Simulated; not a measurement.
# LuPO4 in the scheelite structure

Level of theory: DFT, PBE, scalar-relativistic, no spin polarisation; plane waves to 420 eV with PAW datasets, Γ-centred 8×8×8 mesh, 0.05 eV Gaussian smearing. The datasets are the program's generated set soft_2.

```
P Lu O
1.0
    -2.40187    2.40187    5.58031
     2.40187   -2.40187    5.58031
     2.40187    2.40187   -5.58031
P Lu O
2 2 8
Direct
  0.25000 0.75000 0.50000
  0.50000 0.50000 0.00000
  0.75000 0.25000 0.50000
  0.00000 0.00000 0.00000
  0.08009 0.95395 0.38612
  0.56783 0.69396 0.61388
  0.70395 0.81783 0.37387
  0.44396 0.33009 0.62613
  0.66991 0.29605 0.11388
  0.18217 0.55604 0.88612
  0.04605 0.43217 0.12613
  0.30604 0.91991 0.87387
```

The compound is reported in the structure type of the start.

The run above is the reference. The same cell was run again with other input settings; several of them aren't fit for production, so the rows show the settings' effect and aren't properties of the material.

```tsv
keys changed	outcome	ΔE (meV/atom)	P (GPa)	gap on the mesh (eV)	cell moment (μB)	largest force component (eV/Å)	SCF iterations	rough core-seconds	new warnings
none (reference)	converged	0.0	0.0	5.81	–	0.004	–	–	–
hamiltonian.xc: "pbe" → "r2scan"	converged	–	-6.7	6.43	–	0.352	9	80	cutoff below recommended
basis.ecutwfc: 420 → "800 eV"; scf.convergence.dr2_threshold: 1e-08	converged	-4.6	0.0	5.81	–	0.002	8	110	stress scf threshold loose
kpoints.mp_grid.shift: [0.5, 0.5, 0.5]; scf.occupations.method: "gaussian" → "fermi_dirac"; scf.occupations.width: 0.05 → 0.001; basis.ecutwfc: 420 → "36.7 Ry"	converged	-3.6	0.0	5.82	–	0.001	7	50	–
scf.eigensolver.kind: "davidson"; basis.precision: "f64"; basis.ecutrho_ratio: 4 → 8	converged	0.0	0.0	5.81	–	0.004	8	70	–
basis.ecutrho_ratio: 4 → 6	converged	0.0	0.0	5.81	–	0.004	8	50	–
```

These changes also left energy (to 0.1 meV/atom), pressure, gap, moment and forces as in the reference: kpoints.mp_grid.shift: [0.5, 0.5, 0.5]; scf.occupations.method: "gaussian" → "fermi_dirac"; scf.occupations.width: 0.05 → 0.025 | scf.lower_state_search: "standard"; scf.algorithm: "direct_min".

ΔE is the energy with the smearing extrapolated to zero. It is left out where the change alters the Hamiltonian or the spin treatment. The varied runs start from atomic densities (corrected by the program's trained start where that serves), with the default search for lower states unless a row changes it.

(1) What happens with these changes: kpoints.mp_grid.grid: [8, 8, 8] → [12, 12, 12]?

(2) What happens with these changes: hamiltonian.dispersion: "d4"; basis.ecutwfc: 420 → "18.4 Ry"; crystal.symmetry: {"detect": false}?

Answers:

(1) outcome converged, ΔE (meV/atom) 0.0, P (GPa) 0.0, gap on the mesh (eV) 5.79, largest force component (eV/Å) 0.004, SCF iterations 8, rough core-seconds 130.

(2) outcome converged, P (GPa) -2.1, gap on the mesh (eV) 5.73, largest force component (eV/Å) 0.638, SCF iterations 8, rough core-seconds 110, new warnings cutoff below recommended.

The pair part of a dispersion correction pulls inward (a three-body part mostly pushes out), and in metals and ionic crystals with large ions it often overbinds.

Of the reference: Kohn–Sham gaps of semilocal functionals lie under measured ones, often by a third or more. No spin–orbit coupling, a notable omission for heavy elements.

Hardware for the timed runs behind this: 4 threads of Intel Xeon Platinum 8259CL (Skylake/Cascade Lake). The hosts were shared with other jobs. The program was a development build.
